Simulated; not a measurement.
A relaxation computed with an electronic-structure code, from input to last step.

```yaml
crystal:
  lattice:
    - [-4.91563718, -4.91563718, 0.0]
    - [0.0, 4.91563718, 4.91563718]
    - [-4.91563718, 4.91563718, -4.91563718]
  atoms:
    - { symbol: C, position: [0.9989798673, 0.9994045275, 0.998451425] }
    - { symbol: C, position: [0.0004685813, 0.4960171906, 0.0017063926] }
    - { symbol: C, position: [0.8323890257, 0.662200332, 0.665704553] }
    - { symbol: C, position: [0.8371764214, 0.1678476713, 0.9162544898] }
    - { symbol: C, position: [0.6666370066, 0.33052045, 0.5802080172] }
    - { symbol: C, position: [0.8336827689, 0.6647017178, 0.9243129259] }
    - { symbol: C, position: [0.665490803, 0.8371043448, 0.5828943238] }
    - { symbol: C, position: [0.0042681958, 0.0027073433, 0.2509238174] }
    - { symbol: Si, position: [0.4986237834, 0.9988099911, 0.9989562409] }
    - { symbol: Si, position: [0.3317829613, 0.160855998, 0.6675029063] }
    - { symbol: Si, position: [0.4976618914, 0.4982495278, 0.0032350746] }
    - { symbol: Si, position: [0.3362797728, 0.6704737392, 0.6650890193] }
    - { symbol: Si, position: [0.3286041361, 0.1656259125, 0.9182191914] }
    - { symbol: Si, position: [0.1662069094, 0.3315137329, 0.5823658192] }
    - { symbol: Si, position: [0.1676387591, 0.8304948525, 0.5794899584] }
    - { symbol: Si, position: [0.4974954838, 0.0010927443, 0.2509446654] }
    - { symbol: Ge, position: [0.832607336, 0.1613741722, 0.6704721424] }
    - { symbol: Ge, position: [0.6683064655, 0.3296611513, 0.3343602428] }
    - { symbol: Ge, position: [0.1703365731, 0.335698877, 0.3324650407] }
    - { symbol: Ge, position: [0.6637109146, 0.8321148765, 0.3301954584] }
    - { symbol: Ge, position: [0.1644869737, 0.8349796584, 0.3359860438] }
    - { symbol: Ge, position: [0.5015843991, 0.4960694074, 0.2522917709] }
    - { symbol: Ge, position: [0.998412749, 0.5026668437, 0.2518475317] }
    - { symbol: Ge, position: [0.3334776649, 0.668345629, 0.9187582511] }
  symmetry: { detect: false }
basis:
  ecutwfc: 420
kpoints:
  mp_grid: { grid: [2, 2, 2], shift: [0.5, 0.5, 0.5] }
hamiltonian:
  xc: pbe
scf:
  occupations: { method: gaussian, width: 0.1 }
  lower_state_search: "off"
output:
  forces: true
  stress: true
  eigenvalues: true
relax:
  adjacent_minimum: "off"
  f_tol: 0.04
  max_steps: 50
  cell: { stress_tol: 0.3 }
```

```bash
dft run input.yaml --threads 4 --pin off --max-ram 9216MiB --backend cpu --events-out ev --progress --plain --runs-dir out
```

Level of theory: DFT PBE, scalar-relativistic, plane waves, PAW.

Of 32 frames 8 are shown, positions in Å and forces in eV/Å; the SCF threshold varies from step to step. Steps run on the plane waves of an earlier cell, with a Pulay correction in the pressure. The basis is chosen afresh for the last frame, the zero of the energies, and can be on the way; energy and pressure step there, also at an unchanged geometry. Here that happened at step 27 (-8 meV/atom, 0.6 GPa); the frames before carry an error of that size.

```xyz
24
Lattice="-4.9156 -4.9156 0.0000 0.0000 4.9156 4.9156 -4.9156 4.9156 -4.9156" Properties=species:S:1:pos:R:3:forces:R:3 pbc="T T T" step=1 free_energy_over_end_meV_per_atom=865.43 pressure_GPa=17.02
C    -9.8186    4.9101    0.0047    0.2830    0.5060   -0.7120
C    -0.0107    2.4443    2.4299    1.5840    0.1630    0.0770
C    -7.3641    2.4358   -0.0172    0.2510    0.3710   -0.5140
C    -8.6192    1.2138   -3.6789   -0.8070    0.6910   -0.6800
C    -6.1290    1.1999   -1.2274   -0.8040    1.4920   -0.2750
C    -8.6417    3.7129   -1.2762    0.0280   -0.5970    0.6900
C    -6.1366    3.7089    1.2496   -0.2640   -0.3090   -1.2090
C    -1.2544    1.2258   -1.2201    1.1860   -0.3650    0.6160
Si   -7.3616    7.3692   -0.0007   -3.8380   -1.5220    3.3960
Si   -4.9121    2.4410   -2.4905   -2.6450   -2.1700    3.1490
Si   -2.4622    0.0188    2.4333   -2.6180   -3.6340    2.8450
Si   -4.9224    4.9121    0.0265   -2.5510   -3.5560    2.0650
Si   -6.1289    3.7125   -3.6995    2.5750    2.2850   -2.5750
Si   -3.6797    3.6753   -1.2331   -1.3010    0.0970   -0.1880
Si   -3.6726    6.1069    1.2338    1.9420    4.2600   -3.6780
Si   -3.6791   -1.2066   -1.2282    0.6150   -0.6730    0.3640
Ge   -7.3886   -0.0037   -2.5025    2.2440    2.5970   -2.2530
Ge   -4.9287   -0.0211   -0.0231   -2.7060    3.0380   -3.6020
Ge   -2.4716    2.4471    0.0159    3.7460   -2.3640   -3.5460
Ge   -4.8857    2.4509    2.4673   -6.3230    0.3160    0.6850
Ge   -2.4601    4.9475    2.4529    3.2400    2.3230    4.2270
Ge   -3.7058    1.2131    1.1983   -0.2200   -0.7710    0.6480
Ge   -6.1458   -1.1989    1.2329    3.0430   -3.9290    3.0800
Ge   -6.1555    6.1624   -1.2309    3.3380    1.7550   -2.6090
24
Lattice="-4.8960 -4.9294 -0.0151 -0.0728 5.0173 4.9894 -4.8932 4.9115 -4.8108" Properties=species:S:1:pos:R:3:forces:R:3 pbc="T T T" step=5 free_energy_over_end_meV_per_atom=260.48 pressure_GPa=1.50
C    -9.9412    5.2845    0.1343    0.2560    0.1890    2.2150
C     0.3717    2.4119    2.5677    0.7960    0.0030    0.2880
C    -7.5510    2.6781   -0.1481    1.1330   -1.4850    1.3410
C    -8.7152    1.3238   -3.5923   -0.5820    0.1960    0.1150
C    -6.4595    1.5511   -1.2265    0.1710   -0.4380   -0.2470
C    -8.3560    3.3719   -1.0693   -0.8600    0.0920   -2.7280
C    -6.4673    3.7017    1.1516   -0.2620    0.0090   -0.3260
C    -0.8657    1.0088   -0.9696   -0.7900    0.5220   -0.3940
Si   -7.6255    7.4050    0.2922    0.2750    0.2830   -0.2930
Si   -5.0778    2.3809   -2.3224    0.0630    0.1420   -0.1310
Si   -2.6023   -0.2348    2.6538   -0.0730   -0.1080    0.1250
Si   -5.0203    4.7281    0.3511    0.1230   -0.0640    0.2060
Si   -6.0133    3.9121   -3.7743    0.2660    0.1750   -0.1900
Si   -3.6508    3.6170   -1.0905    0.1500   -0.0750    0.0970
Si   -3.5568    6.4060    1.2117   -0.1780   -0.0740    0.0560
Si   -3.8195   -1.1375   -1.2903   -0.3800    0.0520   -0.1290
Ge   -7.4643    0.1524   -2.5884   -0.1120   -0.1280    0.0680
Ge   -5.2807    0.2967   -0.2084   -0.0710    0.2040   -0.1170
Ge   -2.1024    2.2265    0.0251   -0.0720    0.4130    0.1240
Ge   -5.3157    2.5475    2.4831   -0.1350    0.4010   -0.3020
Ge   -2.1908    5.1395    2.7281    0.1900    0.0670   -0.0870
Ge   -3.7900    1.2062    1.3124   -0.0580   -0.2230    0.0420
Ge   -5.7754   -1.3794    1.5123    0.2850    0.0020    0.1260
Ge   -6.0092    6.2783   -1.1602   -0.1350   -0.1530    0.1410
24
Lattice="-4.6230 -5.0865 -0.0520 -0.4194 5.5579 5.0734 -5.0075 5.4190 -4.5150" Properties=species:S:1:pos:R:3:forces:R:3 pbc="T T T" step=10 free_energy_over_end_meV_per_atom=105.55 pressure_GPa=0.54
C   -10.2892    6.7622    0.9051    0.5690   -0.3280   -0.0410
C     0.2665    2.8234    2.9153   -1.5930    0.2390    0.3110
C    -7.5793    3.1980    0.1767   -2.4020   -1.6220    0.1010
C    -8.7139    1.7473   -3.5253    0.4390   -0.7540   -1.4380
C    -6.2159    1.6395   -1.3963    0.5670   -0.4360   -1.0700
C    -8.2893    3.6589   -0.9772    0.4090    0.9160    0.2180
C    -6.6221    3.7591    0.9013    2.8020    1.9320    1.8300
C    -1.1688    1.4964   -0.5772    0.5220   -0.2860   -0.1580
Si   -7.9410    8.5082    0.4594   -0.4320   -0.0820    0.5580
Si   -4.9743    2.7827   -2.2679   -0.2310   -0.1210    0.0780
Si   -2.5861   -0.1784    2.7076    0.5320    0.3580   -0.6410
Si   -5.2827    5.1987    0.5343   -0.4550    0.1540    0.2700
Si   -6.0396    4.5720   -3.4924   -0.3940   -0.1950    0.3490
Si   -3.7522    4.1644   -0.8767   -0.0260   -0.2630   -0.3440
Si   -3.9128    6.9951    1.4722    0.2210    0.0640   -0.2080
Si   -3.8250   -1.0939   -1.4487    0.2030   -0.2970   -0.1970
Ge   -7.4081    0.6030   -2.4748   -0.3900    0.7030    0.1780
Ge   -5.1602    0.3998   -0.2866   -0.1950    0.4020    0.2570
Ge   -2.3229    2.7925    0.4048    0.0670   -0.1770    0.1240
Ge   -5.5898    2.9527    2.4561   -0.1010   -0.0850    0.1840
Ge   -2.3744    5.8500    3.0699   -0.4620    0.1470   -0.0200
Ge   -3.9474    1.3890    1.5325   -0.1730   -0.0730   -0.1460
Ge   -5.6144   -1.0009    1.8920    0.2940   -0.1530   -0.0600
Ge   -6.3005    7.0516   -0.7089    0.2270   -0.0410   -0.1360
24
Lattice="-4.7022 -4.8985 0.0608 -0.5588 5.3964 5.2934 -4.9903 5.2474 -4.5856" Properties=species:S:1:pos:R:3:forces:R:3 pbc="T T T" step=14 free_energy_over_end_meV_per_atom=22.08 pressure_GPa=-0.09
C   -10.4945    6.3926    1.0124   -0.1960   -0.0010   -0.0920
C     0.0361    3.0777    3.4361    0.0150   -0.0480    0.0210
C    -7.7649    3.3436    0.6366   -0.0740   -0.0550    0.0140
C    -8.7015    1.4113   -3.8023    0.0090   -0.1390   -0.1020
C    -6.2181    1.4102   -1.6656    0.0710    0.1110   -0.0250
C    -8.4474    3.8398   -0.5815   -0.0260    0.0960    0.0280
C    -6.6113    3.8100    1.2459   -0.0780   -0.0530   -0.0320
C    -1.0925    1.3360   -0.7956    0.1250    0.0870    0.1560
Si   -8.1330    8.1331    0.6961   -0.1050    0.1960    0.0280
Si   -5.0186    2.6238   -2.3380    0.0380    0.0160    0.0900
Si   -2.6212   -0.0266    2.8429   -0.0530    0.0510   -0.1580
Si   -5.3015    5.1132    0.6403   -0.0310    0.0510    0.0530
Si   -6.1974    4.3446   -3.4111    0.0670    0.1540   -0.0880
Si   -3.8552    3.9147   -0.7898    0.0370    0.0080   -0.0470
Si   -3.9828    6.8827    1.6361    0.1010   -0.0270    0.0010
Si   -3.8366   -1.0229   -1.2434    0.1430   -0.2100   -0.1340
Ge   -7.7688    0.6453   -2.2749    0.0020   -0.0530    0.0760
Ge   -5.4125    0.3625   -0.2279   -0.0840   -0.1660    0.0890
Ge   -2.2195    2.6230    0.4122    0.2190   -0.0960   -0.0920
Ge   -5.5906    2.8733    2.7642   -0.0190   -0.1170    0.2420
Ge   -2.6410    5.6026    3.1631    0.1500    0.0890    0.0600
Ge   -4.0752    1.3631    1.5343   -0.1730   -0.1100   -0.0250
Ge   -5.7154   -0.8489    2.1027   -0.1000    0.2130   -0.0300
Ge   -6.3761    6.9548   -0.5265   -0.0400    0.0040   -0.0350
24
Lattice="-4.6961 -4.8507 0.0712 -0.5865 5.3660 5.3487 -5.0136 5.2395 -4.6356" Properties=species:S:1:pos:R:3:forces:R:3 pbc="T T T" step=19 free_energy_over_end_meV_per_atom=16.55 pressure_GPa=-0.30
C   -10.5576    6.4134    1.0219   -0.0340    0.0090   -0.0200
C     0.0033    3.0634    3.5586   -0.1530   -0.1000    0.0170
C    -7.7802    3.3572    0.6673   -0.0640   -0.0120   -0.0850
C    -8.7311    1.4432   -3.8577    0.0190   -0.0380    0.0680
C    -6.2294    1.4279   -1.7487   -0.0160   -0.1600    0.0310
C    -8.4817    3.8677   -0.5437    0.1160    0.0090    0.0400
C    -6.6177    3.7946    1.2753    0.0330   -0.0140    0.0180
C    -1.0751    1.3730   -0.8056   -0.0800   -0.0080    0.1910
Si   -8.1760    8.1404    0.7367    0.0200    0.0070    0.0060
Si   -5.0186    2.6525   -2.3557   -0.0030   -0.0350   -0.0640
Si   -2.6331    0.0106    2.8673    0.0650    0.0140    0.0660
Si   -5.3284    5.1123    0.6708   -0.0300   -0.0010    0.0270
Si   -6.2137    4.3749   -3.4279    0.0100    0.0410   -0.0710
Si   -3.8808    3.9306   -0.7844   -0.1310   -0.0650    0.0090
Si   -4.0119    6.8741    1.6638    0.0090   -0.0090    0.0420
Si   -3.7958   -1.0597   -1.3049   -0.0480    0.0520    0.0000
Ge   -7.8255    0.6945   -2.3031    0.1700    0.1300    0.0560
Ge   -5.5282    0.2212   -0.3653   -0.1320    0.0180   -0.1310
Ge   -2.1553    2.7246    0.3626    0.1180    0.1600   -0.1480
Ge   -5.5824    2.8064    2.7688    0.0640    0.0160   -0.1070
Ge   -2.6871    5.6378    3.2340    0.0410   -0.0350    0.0130
Ge   -4.1643    1.2273    1.4849   -0.1110   -0.0540    0.0040
Ge   -5.7045   -0.7559    2.2670    0.1220    0.0700    0.0450
Ge   -6.4266    6.9338   -0.4797    0.0160    0.0030   -0.0090
24
Lattice="-4.7301 -4.7316 0.1399 -0.6614 5.2531 5.4302 -5.0269 5.1683 -4.6840" Properties=species:S:1:pos:R:3:forces:R:3 pbc="T T T" step=23 free_energy_over_end_meV_per_atom=9.74 pressure_GPa=-0.02
C   -10.7198    6.3675    1.1712    0.0230    0.0190   -0.0040
C    -0.0767    2.9727    3.6781   -0.0030   -0.0050   -0.0150
C    -7.8762    3.2841    0.7560   -0.0110    0.0040   -0.0340
C    -8.8108    1.4854   -3.7871   -0.0030    0.0110   -0.0220
C    -6.2558    1.3767   -1.8006    0.0730    0.0800   -0.0250
C    -8.5745    3.7924   -0.4530   -0.0170   -0.0080    0.0270
C    -6.7028    3.7102    1.3483    0.0310   -0.0150    0.0180
C    -1.0899    1.3777   -0.7820    0.0010    0.0320    0.0130
Si   -8.3117    8.0209    0.8292   -0.0330   -0.0220    0.0020
Si   -5.0670    2.6023   -2.4439   -0.0010   -0.0070   -0.0210
Si   -2.6753    0.0040    2.9825    0.0070   -0.0130    0.0010
Si   -5.4143    4.9995    0.7299   -0.0160    0.0060   -0.0060
Si   -6.2836    4.3551   -3.4227    0.0060   -0.0170    0.0040
Si   -4.0255    3.8407   -0.7922   -0.0230    0.0070    0.0050
Si   -4.0703    6.7198    1.7315    0.0430    0.0140    0.0090
Si   -3.7800   -1.0199   -1.3241    0.0170    0.0050    0.0400
Ge   -7.9294    0.7609   -2.2052   -0.1370   -0.0450   -0.0010
Ge   -5.4924    0.2762   -0.4073   -0.0330   -0.1320    0.0640
Ge   -2.0360    2.9326    0.1811    0.1040    0.1090    0.0210
Ge   -5.6609    2.7593    2.8332   -0.0490   -0.0470   -0.0180
Ge   -2.7194    5.5152    3.3189    0.0530   -0.0030   -0.0420
Ge   -4.2409    1.1790    1.5721   -0.0100    0.0120    0.0400
Ge   -5.7368   -0.7211    2.4248   -0.0440   -0.0150   -0.0480
Ge   -6.5302    6.8244   -0.3645    0.0200    0.0280   -0.0070
24
Lattice="-4.7289 -4.6872 0.1758 -0.7445 5.2559 5.4903 -5.0407 5.1748 -4.6647" Properties=species:S:1:pos:R:3:forces:R:3 pbc="T T T" step=28 free_energy_over_end_meV_per_atom=0.54 pressure_GPa=0.15
C   -10.8196    6.4247    1.3040   -0.0540    0.0430   -0.0030
C    -0.1471    2.9788    3.7021   -0.0850    0.0180   -0.0110
C    -7.9566    3.3243    0.8299    0.0630   -0.0180    0.0000
C    -8.8201    1.5201   -3.7261    0.0400    0.0110    0.0200
C    -6.2656    1.4027   -1.7515    0.0560   -0.0070   -0.0510
C    -8.6482    3.8258   -0.3858    0.0330    0.0240    0.0300
C    -6.7704    3.7397    1.4049   -0.0070   -0.0240    0.0020
C    -1.0918    1.3885   -0.7592   -0.0270   -0.0590   -0.0320
Si   -8.4003    8.0329    0.9180    0.0250    0.0110    0.0220
Si   -5.0804    2.6216   -2.4209    0.0040    0.0210    0.0800
Si   -2.7111    0.0012    3.0135   -0.0280    0.1090    0.0410
Si   -5.4726    5.0150    0.7799    0.0090    0.0010   -0.0060
Si   -6.3085    4.3764   -3.3817   -0.0500   -0.0710    0.0250
Si   -4.0607    3.8459   -0.7323    0.0160    0.0090   -0.0710
Si   -4.1562    6.7455    1.8052   -0.0150   -0.0170   -0.0410
Si   -3.7811   -0.9986   -1.2904    0.0420   -0.0100   -0.0450
Ge   -7.9567    0.8026   -2.1273   -0.0310   -0.0230    0.0050
Ge   -5.4750    0.3134   -0.3608   -0.0260   -0.0050    0.0420
Ge   -2.0201    2.9631    0.1817   -0.0560    0.1000    0.0300
Ge   -5.7512    2.7971    2.9071    0.0640    0.0580   -0.0090
Ge   -2.8028    5.5355    3.3942   -0.0330   -0.0340    0.0220
Ge   -4.3045    1.2184    1.6649   -0.0190   -0.0230   -0.0140
Ge   -5.8308   -0.6544    2.5070    0.0910   -0.0760   -0.0430
Ge   -6.6076    6.8461   -0.3019   -0.0100   -0.0380    0.0070
24
Lattice="-4.7403 -4.6731 0.1837 -0.7525 5.2418 5.5092 -5.0421 5.1586 -4.6735" Properties=species:S:1:pos:R:3:forces:R:3 pbc="T T T" step=32 free_energy_over_end_meV_per_atom=0.00 pressure_GPa=0.00
C   -10.8543    6.4124    1.3321    0.0130    0.0090   -0.0030
C    -0.1540    2.9737    3.7263    0.0030   -0.0030    0.0020
C    -7.9682    3.3156    0.8472    0.0140   -0.0100   -0.0100
C    -8.8434    1.5216   -3.7192   -0.0030   -0.0040   -0.0100
C    -6.2642    1.3826   -1.7705   -0.0060    0.0050    0.0060
C    -8.6650    3.8193   -0.3662   -0.0160    0.0120    0.0080
C    -6.7768    3.7236    1.4154   -0.0070    0.0010    0.0040
C    -1.1005    1.3772   -0.7616   -0.0010    0.0020    0.0000
Si   -8.4209    8.0112    0.9437   -0.0020    0.0060    0.0070
Si   -5.0827    2.6123   -2.4255    0.0010   -0.0010    0.0040
Si   -2.7288    0.0208    3.0421    0.0080    0.0030   -0.0060
Si   -5.4783    4.9961    0.7851    0.0000   -0.0040   -0.0080
Si   -6.3301    4.3665   -3.3663   -0.0080   -0.0050    0.0070
Si   -4.0688    3.8423   -0.7417   -0.0060   -0.0010    0.0010
Si   -4.1608    6.7241    1.8147   -0.0030    0.0020   -0.0010
Si   -3.7752   -0.9976   -1.2965    0.0060    0.0000   -0.0010
Ge   -7.9747    0.8145   -2.1196    0.0060   -0.0030    0.0010
Ge   -5.4789    0.3061   -0.3653    0.0010   -0.0010   -0.0070
Ge   -2.0285    2.9639    0.1744    0.0010   -0.0040   -0.0020
Ge   -5.7581    2.7911    2.9211   -0.0030    0.0020    0.0020
Ge   -2.8005    5.5083    3.3992   -0.0020   -0.0020   -0.0010
Ge   -4.3243    1.2085    1.6724   -0.0020   -0.0030    0.0040
Ge   -5.8345   -0.6693    2.5145    0.0020    0.0020    0.0000
Ge   -6.6203    6.8320   -0.2743    0.0020   -0.0020    0.0030
```

Time: 2.3 min on 4 threads of Intel(R) Xeon(R) 6975P-C (Granite Rapids), on a shared host, peak memory 1.2 GiB.

The k mesh is coarse.